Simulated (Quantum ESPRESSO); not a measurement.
# Tuning the work function of Au(111), part 8 of 12

Aim: how a monolayer of each of several elements shifts the work function of Au(111).

Quantum ESPRESSO 7.5; plane-wave DFT, PBE, GBRV ultrasoft pseudopotentials.

So far. Step 12 (SCF with pw.x, Na overlayer): Inside the slab this potential holds the local part of the pseudopotentials, which can be repulsive at the nuclei; only its value in the vacuum has a meaning of its own. Step 13 (Projected density of states, Na overlayer): The atomic orbitals miss 0.1 % of the occupied states; for empty states the projections can miss much more.

## (14) Relaxation with pw.x, Mg overlayer

System of this step: Au(111), 5 layers, one monolayer of Mg on fcc sites. The cell holds 6 atoms: 5 Au and 1 Mg. Its edges and angles: a = 2.885 Å, b = 2.885 Å, c = 28.422 Å, α = 90.0°, β = 90.0°, γ = 60.0°. It derives from Au. Vacuum lies along c.

Input file Mg.relax.in:

```
&control
  prefix = 'Mg.relax'
  outdir = './out'
  pseudo_dir = './pseudo'
  nstep = 40
  forc_conv_thr = 0.001
  calculation = 'relax'
/
&system
  ibrav = 0
  nat = 6
  ntyp = 2
  ecutwfc = 40
  ecutrho = 200
  occupations = 'smearing'
  smearing = 'mv'
  degauss = 0.02
/
&electrons
  conv_thr = 1e-07
  mixing_beta = 0.4
  electron_maxstep = 120
  mixing_mode = 'local-TF'
/
&ions
/
ATOMIC_SPECIES
  Au  196.9666  au_pbe_v1.uspp.F.UPF
  Mg  24.3050  mg_pbe_v1.4.uspp.F.UPF
CELL_PARAMETERS angstrom
  2.88499566724111 0.00000000000000 0.00000000000000
  1.44249783362056 2.49847953763884 0.00000000000000
  0.00000000000000 0.00000000000000 28.42235639317470
ATOMIC_POSITIONS crystal
  Au  0.666666666700 0.666666666700 0.292023641009 0 0 0
  Au  0.000000000000 0.000000000000 0.374901677781 0 0 0
  Au  0.333333333300 0.333333333300 0.457779714553 0 0 0
  Au  0.666666666700 0.666666666700 0.540657751325
  Au  0.000000000000 0.000000000000 0.623535788096
  Mg  0.333333333333 0.333333333333 0.701406021307
K_POINTS automatic
  12 12 1 0 0 0
```

The run is started by

```bash
$ OMP_NUM_THREADS=1 mpirun -n 4 pw.x -nk 4 -in Mg.relax.in > Mg.relax.out
```

Log:

```text
[banner, memory and clock lines left out]
Program PWSCF v.7.5 starts
[...]
Message from routine setup:
[...]
number of electrons       =        65.00
     number of Kohn-Sham states=           40
     kinetic-energy cutoff     =      40.0000  Ry
     charge density cutoff     =     200.0000  Ry
[...]
number of k points=    19  Marzari-Vanderbilt smearing, width (Ry)=  0.0200
[...]
Dense  grid:    66193 G-vectors     FFT dimensions: (  25,  25, 243)
[...]
negative rho (up, down):  2.887E-04 0.000E+00
     Starting wfcs are   50 randomized atomic wfcs
[...]
negative rho (up, down):  2.587E-01 0.000E+00
[...]
estimated scf accuracy    <    1884.83870521 Ry
[...]
negative rho (up, down):  2.738E-01 0.000E+00
[...]
estimated scf accuracy    <      27.48014026 Ry
[...]
negative rho (up, down):  2.627E-01 0.000E+00
[...]
estimated scf accuracy    <      14.19434962 Ry
[...]
negative rho (up, down):  1.629E-01 0.000E+00
[...]
estimated scf accuracy    <       3.69394307 Ry
[...]
negative rho (up, down):  4.152E-02 0.000E+00
[...]
estimated scf accuracy    <       1.18603922 Ry
[...]
negative rho (up, down):  9.717E-03 0.000E+00
[...]
estimated scf accuracy    <       2.82551400 Ry
[...]
negative rho (up, down):  3.307E-04 0.000E+00
[...]
estimated scf accuracy    <       2.30125034 Ry
[...]
negative rho (up, down):  3.490E-04 0.000E+00
[...]
estimated scf accuracy    <       1.50116756 Ry
[...]
negative rho (up, down):  1.496E-04 0.000E+00
[...]
estimated scf accuracy    <       1.50454422 Ry
[...]
negative rho (up, down):  5.609E-02 0.000E+00
[...]
estimated scf accuracy    <       1.45507204 Ry
[...]
negative rho (up, down):  5.260E-02 0.000E+00
[...]
estimated scf accuracy    <       0.65213466 Ry
[...]
negative rho (up, down):  1.475E-02 0.000E+00
[...]
estimated scf accuracy    <       0.54713512 Ry
[...]
negative rho (up, down):  5.608E-02 0.000E+00
[...]
estimated scf accuracy    <       0.34780917 Ry
[...]
negative rho (up, down):  8.576E-03 0.000E+00
[...]
estimated scf accuracy    <       0.55024486 Ry
[...]
negative rho (up, down):  4.392E-02 0.000E+00
[...]
estimated scf accuracy    <       0.10206270 Ry
[...]
negative rho (up, down):  3.627E-02 0.000E+00
[...]
estimated scf accuracy    <       0.03602238 Ry
[...]
negative rho (up, down):  1.759E-02 0.000E+00
[...]
estimated scf accuracy    <       0.02618089 Ry
[...]
negative rho (up, down):  1.816E-02 0.000E+00
[...]
estimated scf accuracy    <       0.01958948 Ry
[...]
negative rho (up, down):  1.544E-02 0.000E+00
[...]
estimated scf accuracy    <       0.00772596 Ry
[...]
negative rho (up, down):  7.675E-03 0.000E+00
[...]
estimated scf accuracy    <       0.00455868 Ry
[...]
negative rho (up, down):  4.587E-03 0.000E+00
[...]
estimated scf accuracy    <       0.00044561 Ry
[...]
negative rho (up, down):  2.797E-03 0.000E+00
[...]
estimated scf accuracy    <       0.00014028 Ry
[...]
negative rho (up, down):  1.196E-03 0.000E+00
[...]
estimated scf accuracy    <       0.00005516 Ry
[...]
negative rho (up, down):  8.456E-04 0.000E+00
[...]
estimated scf accuracy    <       0.00001534 Ry
[...]
negative rho (up, down):  3.693E-04 0.000E+00
[...]
estimated scf accuracy    <       0.00000436 Ry
[...]
negative rho (up, down):  1.751E-04 0.000E+00
[...]
estimated scf accuracy    <       0.00000155 Ry
[...]
negative rho (up, down):  1.354E-04 0.000E+00
[...]
estimated scf accuracy    <       0.00000030 Ry
[...]
negative rho (up, down):  8.227E-05 0.000E+00
[...]
the Fermi energy is     4.8377 ev
!    total energy              =    -700.22463618 Ry
     estimated scf accuracy    <       0.00000010 Ry
     smearing contrib. (-TS)   =      -0.00058392 Ry
     internal energy E=F+TS    =    -700.22405226 Ry
[...]
one-electron contribution =   -4946.64626310 Ry
     hartree contribution      =    2518.16167457 Ry
     xc contribution           =    -328.25485890 Ry
     ewald contribution        =    2056.51539517 Ry
     convergence has been achieved in  28 iterations
     negative rho (up, down):  8.227E-05 0.000E+00
[...]
Total force =     0.024470     Total SCF correction =     0.000426
[...]
negative rho (up, down):  9.776E-05 0.000E+00
[...]
negative rho (up, down):  1.064E-04 0.000E+00
[...]
estimated scf accuracy    <       0.00029100 Ry
[...]
negative rho (up, down):  1.444E-04 0.000E+00
[...]
estimated scf accuracy    <       0.00012749 Ry
[...]
negative rho (up, down):  1.556E-04 0.000E+00
[...]
estimated scf accuracy    <       0.00000858 Ry
[...]
negative rho (up, down):  1.592E-04 0.000E+00
[...]
estimated scf accuracy    <       0.00000475 Ry
[...]
negative rho (up, down):  1.580E-04 0.000E+00
[...]
estimated scf accuracy    <       0.00000174 Ry
[...]
negative rho (up, down):  1.395E-04 0.000E+00
[...]
estimated scf accuracy    <       0.00000039 Ry
[...]
negative rho (up, down):  1.189E-04 0.000E+00
[...]
estimated scf accuracy    <       0.00000014 Ry
[...]
negative rho (up, down):  8.315E-05 0.000E+00
[...]
the Fermi energy is     4.8388 ev
!    total energy              =    -700.22520450 Ry
     estimated scf accuracy    <       0.00000005 Ry
     smearing contrib. (-TS)   =      -0.00053083 Ry
     internal energy E=F+TS    =    -700.22467368 Ry
[...]
one-electron contribution =   -4940.49090987 Ry
     hartree contribution      =    2515.08899593 Ry
     xc contribution           =    -328.25160406 Ry
     ewald contribution        =    2053.42884431 Ry
     convergence has been achieved in   8 iterations
     negative rho (up, down):  8.315E-05 0.000E+00
[...]
Total force =     0.022085     Total SCF correction =     0.000550
[...]
WARNING: bfgs curvature condition failed, Theta= 0.890
[...]
negative rho (up, down):  9.994E-05 0.000E+00
[...]
negative rho (up, down):  1.073E-04 0.000E+00
[...]
estimated scf accuracy    <       0.00037709 Ry
[...]
negative rho (up, down):  1.485E-04 0.000E+00
[...]
estimated scf accuracy    <       0.00017938 Ry
[...]
negative rho (up, down):  1.613E-04 0.000E+00
[...]
estimated scf accuracy    <       0.00001451 Ry
[...]
negative rho (up, down):  1.642E-04 0.000E+00
[...]
estimated scf accuracy    <       0.00000921 Ry
[...]
negative rho (up, down):  8.395E-05 0.000E+00
[...]
Total force =     0.019873     Total SCF correction =     0.000183
[...]
negative rho (up, down):  1.137E-04 0.000E+00
[...]
negative rho (up, down):  1.240E-04 0.000E+00
[...]
estimated scf accuracy    <       0.00085380 Ry
[...]
negative rho (up, down):  2.021E-04 0.000E+00
[...]
estimated scf accuracy    <       0.00039533 Ry
[...]
negative rho (up, down):  2.433E-04 0.000E+00
[...]
estimated scf accuracy    <       0.00002549 Ry
[...]
negative rho (up, down):  2.411E-04 0.000E+00
[...]
estimated scf accuracy    <       0.00000403 Ry
[...]
negative rho (up, down):  2.165E-04 0.000E+00
[...]
estimated scf accuracy    <       0.00000104 Ry
[...]
negative rho (up, down):  1.602E-04 0.000E+00
[...]
estimated scf accuracy    <       0.00000059 Ry
[...]
negative rho (up, down):  1.165E-04 0.000E+00
[...]
estimated scf accuracy    <       0.00000022 Ry
[...]
negative rho (up, down):  9.737E-05 0.000E+00
[...]
estimated scf accuracy    <       0.00000005 Ry
[...]
negative rho (up, down):  8.963E-05 0.000E+00
[...]
estimated scf accuracy    <       0.00000002 Ry
[...]
negative rho (up, down):  8.457E-05 0.000E+00
[...]
the Fermi energy is     4.8388 ev
!    total energy              =    -700.22645313 Ry
     estimated scf accuracy    <          2.2E-09 Ry
     smearing contrib. (-TS)   =      -0.00040485 Ry
     internal energy E=F+TS    =    -700.22604828 Ry
[...]
one-electron contribution =   -4923.10104775 Ry
     hartree contribution      =    2506.41191650 Ry
     xc contribution           =    -328.24276565 Ry
     ewald contribution        =    2044.70584863 Ry
     convergence has been achieved in  10 iterations
     negative rho (up, down):  8.457E-05 0.000E+00
[...]
Total force =     0.017326     Total SCF correction =     0.000143
[...]
negative rho (up, down):  1.333E-04 0.000E+00
[...]
negative rho (up, down):  1.502E-04 0.000E+00
[...]
estimated scf accuracy    <       0.00194550 Ry
[...]
negative rho (up, down):  2.954E-04 0.000E+00
[...]
estimated scf accuracy    <       0.00089825 Ry
[...]
negative rho (up, down):  3.549E-04 0.000E+00
[...]
estimated scf accuracy    <       0.00005847 Ry
[...]
negative rho (up, down):  3.761E-04 0.000E+00
[...]
estimated scf accuracy    <       0.00001452 Ry
[...]
negative rho (up, down):  3.247E-04 0.000E+00
[...]
estimated scf accuracy    <       0.00000410 Ry
[...]
negative rho (up, down):  2.659E-04 0.000E+00
[...]
estimated scf accuracy    <       0.00000135 Ry
[...]
negative rho (up, down):  1.505E-04 0.000E+00
[...]
estimated scf accuracy    <       0.00000073 Ry
[...]
negative rho (up, down):  1.113E-04 0.000E+00
[...]
estimated scf accuracy    <       0.00000014 Ry
[...]
negative rho (up, down):  9.476E-05 0.000E+00
[...]
estimated scf accuracy    <       0.00000002 Ry
[...]
negative rho (up, down):  9.156E-05 0.000E+00
[...]
estimated scf accuracy    <          7.7E-09 Ry
[...]
negative rho (up, down):  8.358E-05 0.000E+00
[...]
the Fermi energy is     4.8409 ev
!    total energy              =    -700.22731934 Ry
     estimated scf accuracy    <          3.5E-09 Ry
     smearing contrib. (-TS)   =      -0.00030597 Ry
     internal energy E=F+TS    =    -700.22701336 Ry
[...]
one-electron contribution =   -4907.00534248 Ry
     hartree contribution      =    2498.37869653 Ry
     xc contribution           =    -328.23520360 Ry
     ewald contribution        =    2036.63483618 Ry
     convergence has been achieved in  11 iterations
     negative rho (up, down):  8.358E-05 0.000E+00
[...]
Total force =     0.014736     Total SCF correction =     0.000158
[...]
negative rho (up, down):  1.645E-04 0.000E+00
[...]
negative rho (up, down):  1.865E-04 0.000E+00
[...]
estimated scf accuracy    <       0.00438182 Ry
[...]
negative rho (up, down):  4.586E-04 0.000E+00
[...]
estimated scf accuracy    <       0.00201954 Ry
[...]
negative rho (up, down):  6.073E-04 0.000E+00
[...]
estimated scf accuracy    <       0.00012359 Ry
[...]
negative rho (up, down):  6.251E-04 0.000E+00
[...]
estimated scf accuracy    <       0.00002350 Ry
[...]
negative rho (up, down):  5.379E-04 0.000E+00
[...]
estimated scf accuracy    <       0.00000578 Ry
[...]
negative rho (up, down):  3.693E-04 0.000E+00
[...]
estimated scf accuracy    <       0.00000304 Ry
[...]
negative rho (up, down):  1.997E-04 0.000E+00
[...]
estimated scf accuracy    <       0.00000125 Ry
[...]
negative rho (up, down):  1.130E-04 0.000E+00
[...]
estimated scf accuracy    <       0.00000025 Ry
[...]
negative rho (up, down):  9.008E-05 0.000E+00
[...]
estimated scf accuracy    <       0.00000008 Ry
[...]
negative rho (up, down):  8.848E-05 0.000E+00
[...]
estimated scf accuracy    <       0.00000001 Ry
[...]
negative rho (up, down):  7.757E-05 0.000E+00
[...]
the Fermi energy is     4.8443 ev
!    total energy              =    -700.22830620 Ry
     estimated scf accuracy    <          6.9E-09 Ry
     smearing contrib. (-TS)   =      -0.00017738 Ry
     internal energy E=F+TS    =    -700.22812882 Ry
[...]
one-electron contribution =   -4882.30437253 Ry
     hartree contribution      =    2486.05063384 Ry
     xc contribution           =    -328.22417405 Ry
     ewald contribution        =    2024.24978392 Ry
     convergence has been achieved in  11 iterations
     negative rho (up, down):  7.757E-05 0.000E+00
[...]
Total force =     0.013359     Total SCF correction =     0.000126
[...]
the Fermi energy is     4.8780 ev
!    total energy              =    -700.23231648 Ry
     estimated scf accuracy    <          4.3E-09 Ry
     smearing contrib. (-TS)   =       0.00006381 Ry
     internal energy E=F+TS    =    -700.23238030 Ry
[...]
one-electron contribution =   -4640.60027651 Ry
     hartree contribution      =    2365.37168195 Ry
     xc contribution           =    -328.13233848 Ry
     ewald contribution        =    1903.12855274 Ry
     convergence has been achieved in  13 iterations
     negative rho (up, down):  7.393E-05 0.000E+00
[...]
Total force =     0.014499     Total SCF correction =     0.000332
[...]
negative rho (up, down):  1.608E-04 0.000E+00
[...]
negative rho (up, down):  1.782E-04 0.000E+00
[...]
estimated scf accuracy    <       0.00503455 Ry
[...]
negative rho (up, down):  4.831E-04 0.000E+00
[...]
estimated scf accuracy    <       0.00242360 Ry
[...]
negative rho (up, down):  5.537E-04 0.000E+00
[...]
estimated scf accuracy    <       0.00008187 Ry
[...]
negative rho (up, down):  5.752E-04 0.000E+00
[...]
estimated scf accuracy    <       0.00005212 Ry
[...]
negative rho (up, down):  5.668E-04 0.000E+00
[...]
estimated scf accuracy    <       0.00001864 Ry
[...]
negative rho (up, down):  4.486E-04 0.000E+00
[...]
estimated scf accuracy    <       0.00000548 Ry
[...]
negative rho (up, down):  3.044E-04 0.000E+00
[...]
estimated scf accuracy    <       0.00000207 Ry
[...]
negative rho (up, down):  2.083E-04 0.000E+00
[...]
estimated scf accuracy    <       0.00000186 Ry
[...]
negative rho (up, down):  1.033E-04 0.000E+00
[...]
estimated scf accuracy    <       0.00000148 Ry
[...]
negative rho (up, down):  9.645E-05 0.000E+00
[...]
estimated scf accuracy    <       0.00000026 Ry
[...]
negative rho (up, down):  7.643E-05 0.000E+00
[...]
estimated scf accuracy    <       0.00000010 Ry
[...]
negative rho (up, down):  7.464E-05 0.000E+00
[...]
estimated scf accuracy    <       0.00000016 Ry
[...]
negative rho (up, down):  7.006E-05 0.000E+00
[...]
estimated scf accuracy    <       0.00000007 Ry
[...]
negative rho (up, down):  7.043E-05 0.000E+00
[...]
```

The job ended after 12 min (4 MPI ranks of Arm Neoverse V1, shared host; peak memory 0.84 GiB; 48 min of CPU time).

Step by step:

```csv
step,energy less that of the first step (eV),largest force (eV/Å)
1,0.0000,0.5429
2,-0.0077,0.5081
3,-0.0152,0.4743
4,-0.0247,0.4232
5,-0.0365,0.3517
6,-0.0499,0.2563
7,-0.0632,0.3276
8,-0.0731,0.4357
9,-0.0802,0.4430
10,-0.0896,0.3927
11,-0.1045,0.2340
12,-0.1146,0.2082
13,-0.1212,0.1711
14,-0.1233,0.1221
15,-0.1240,0.0952
16,-0.1248,0.0455
17,-0.1251,0.0087
```

The atoms that moved most (Å):

```csv
atom,dx,dy,dz,length
Mg6,0.000,0.000,0.467,0.467
Au5,0.000,0.000,0.313,0.313
Au4,0.000,0.000,0.118,0.118
```

The relaxed structure:

```cif
data_structure
_symmetry_space_group_name_H-M 'P 1'
_symmetry_Int_Tables_number 1
_cell_length_a 2.8850
_cell_length_b 2.8850
_cell_length_c 28.4224
_cell_angle_alpha 90.000
_cell_angle_beta 90.000
_cell_angle_gamma 60.000
_cell_volume 204.87
loop_
_atom_site_label
_atom_site_type_symbol
_atom_site_fract_x
_atom_site_fract_y
_atom_site_fract_z
_atom_site_occupancy
Au1 Au 0.66667 0.66667 0.29202 1
Au2 Au 0.00000 0.00000 0.37490 1
Au3 Au 0.33333 0.33333 0.45778 1
Au4 Au 0.66667 0.66667 0.54479 1
Au5 Au 0.00000 0.00000 0.63456 1
Mg6 Mg 0.33333 0.33333 0.71784 1
```

The relaxation lowers the energy by 21 meV an atom. On the free atoms the largest force ends at 0.009 eV/Å.

This step gave:

| Item | Value |
| --- | --- |
| free energy | -9527.1666 eV |
| Fermi energy | 4.872 eV |

[end of part 8 of 12]

[Logs are printed without paths, hosts, clocks, repeated set-up lines and the standing remarks that a program may print on its own settings, such as how far it seeks lower states.]

[Hosts, paths, dates, database ids (printed as entryN), source tags and the programs' standing remarks are cut or masked in the printed files.]

[Maps of the electrostatic potential energy from the unnamed code leave out the sawtooth potential of an applied field or a dipole correction, so their vacuum need not be flat; planar profiles and work functions include it.]
